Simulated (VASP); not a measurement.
# SiS: screened Coulomb integrals of an active space by constrained RPA

SiS, molecule in box, 2 atoms in the cell. PBE, constrained RPA for the effective Coulomb interaction; PAW potentials Si_GW, S_GW (PBE set).

Target states: HOMO-2 to LUMO+1; Empty bands asked for: 150; Cutoff of the response function (eV): 100.

## Input

INCAR.step1:
```
SYSTEM = SiS
ALGO = Normal ; EDIFF = 1E-7
ENCUT = 350 ; GGA = PE
ISMEAR = -1 ; LASPH = .TRUE.
LCHARG = .FALSE. ; LWAVE = .TRUE.
NELM = 150 ; PREC = Accurate
SIGMA = 0.02
```

INCAR.step2, as INCAR.step1 but for:
```
- ALGO = Normal
- NELM = 150
+ ALGO = Exact
+ LOPTICS = .TRUE.
+ NBANDS = 155
+ NELM = 1
```

INCAR.step3:
```
ENCUT = 350
PREC = Accurate
ISMEAR = -1
SIGMA = 0.02
LASPH = T
GGA = PE
ALGO = CRPA
NBANDS = 156
ENCUTGW = 100
PRECFOCK = Fast
LOCALIZED_BASIS = BLOCH
LWAVE = F
LCHARG = F
NCRPA_BANDS = 3 4 5 6 7
NTARGET_STATES = 3 4 5 6 7
```

KPOINTS:
```
k-points
0
Gamma
  1 1 1
```

POSCAR:
```
SiS
1.0
    5.5000000000      0.0000000000      0.0000000000
    0.0000000000      5.5000000000      0.0000000000
    0.0000000000      0.0000000000      7.4300000000
Si S
1 1
Direct
    0.5000000000      0.5000000000      0.3701668200
    0.5000000000      0.5000000000      0.6298331800
```

Commands (each step's output is kept before the next begins):
```
cat potpaw_PBE.64/Si_GW/POTCAR potpaw_PBE.64/S_GW/POTCAR > POTCAR
cp INCAR.step1 INCAR
mpirun -np 4 vasp_std > vasp.out
cp INCAR.step2 INCAR
mpirun -np 4 vasp_std > vasp.out
cp INCAR.step3 INCAR
mpirun -np 4 vasp_std > vasp.out
```

## Result

- Screened Coulomb integral, mean over all pairs of target states (eV): 6.32
- Bare Coulomb integral, mean over all pairs (eV): 9.10

Target levels:

| Band | Energy (eV) | Occupation |
|---|---|---|
| 3 | -5.31 | 1.00 |
| 4 | -5.31 | 1.00 |
| 5 | -5.29 | 1.00 |
| 6 | -1.16 | 0.00 |
| 7 | -1.16 | 0.00 |

Screened density-density integrals (eV):

| Band | 3 | 4 | 5 | 6 | 7 |
|---|---|---|---|---|---|
| 3 | 7.67 | 6.91 | 6.07 | 5.79 | 6.04 |
| 4 | 6.91 | 7.67 | 6.07 | 6.04 | 5.79 |
| 5 | 6.07 | 6.07 | 6.64 | 6.17 | 6.17 |
| 6 | 5.79 | 6.04 | 6.17 | 6.76 | 6.21 |
| 7 | 6.04 | 5.79 | 6.17 | 6.21 | 6.76 |

Screened exchange integrals (eV):

| Band | 3 | 4 | 5 | 6 | 7 |
|---|---|---|---|---|---|
| 3 | 7.67 | 0.39 | 0.25 | 0.33 | 0.91 |
| 4 | 0.39 | 7.67 | 0.25 | 0.91 | 0.33 |
| 5 | 0.25 | 0.25 | 6.64 | 0.47 | 0.47 |
| 6 | 0.33 | 0.91 | 0.47 | 6.76 | 0.36 |
| 7 | 0.91 | 0.33 | 0.47 | 0.36 | 6.76 |

Bare density-density integrals (eV):

| Band | 3 | 4 | 5 | 6 | 7 |
|---|---|---|---|---|---|
| 3 | 11.42 | 10.40 | 8.82 | 8.26 | 8.59 |
| 4 | 10.40 | 11.42 | 8.82 | 8.59 | 8.26 |
| 5 | 8.82 | 8.82 | 9.62 | 8.78 | 8.78 |
| 6 | 8.26 | 8.59 | 8.78 | 9.47 | 8.75 |
| 7 | 8.59 | 8.26 | 8.78 | 8.75 | 9.47 |

Limits: bands 3 and 4 have equal energies; bands 6 and 7 have equal energies, and equal levels are mixed arbitrarily, so single integrals with them aren't fixed; the molecule sits in a small periodic box, whose images bear on all the integrals, and no larger one was tried.

VASP 6.6.1 took 19 s on 4 cores (AMD EPYC 9R45 (Zen 5)), a shared host.
